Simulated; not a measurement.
CaBrCl: a layer's gap in an electric field

A free-standing slab of CaBrCl, 3 atoms in a cell of 4.139 × 4.139 Å, 3.00 Å thick (1T type), built from a prototype, its stability not tested in these runs. The program: PBE+D3(BJ), PAW, 420 eV, 6×6×1 mesh. A field x is applied in the vacuum along the normal, positive from the Br side to the Cl side, atoms held; the gap is the least over mesh and band path.

```
x (V/Å) gap y (eV)
  -0.20       5.062
   0.10       5.155
   0.20       5.185
   0.35           ?
```

Problem. Fit y = E0 + c1 x + c2 x² to the other rows, say what c1 and c2 tell, and predict the missing gap.

Solution. As many rows as coefficients, so the curve passes through them. y = 5.1245 + 0.30750 x − 0.025000 x². The linear term, 0.307 eV per V/Å, needs a layer whose two sides differ, so that the two edge states have their centres apart along the normal; the quadratic term, 3 meV at the largest field, is too small for rows at 1 meV to fix. At x = 0.35 the fit asked for gives 5.229 eV. The run gave 5.227 eV, so the fit is 0.002 eV too high, a small miss on the scale of the series. The form still works here, 37 % of the fitted range beyond its end.

Spin-orbit coupling is left out; it would lift a valence top of Br p states by 0.1 to 0.15 eV. Semilocal functionals give gaps under the measured ones; changes of the gap mostly carry over better.

Cost: 4 timed runs behind this (PBE+D3(BJ) single point; inputs of 3 atoms) took 16 to 21 s of wall time each, on one thread (processor not recorded). Launch command: `dft run input.yaml --threads 1 --pin off --max-ram 3072MiB --backend cpu --events-out ev --progress --plain --runs-dir out`. The program was a development build.
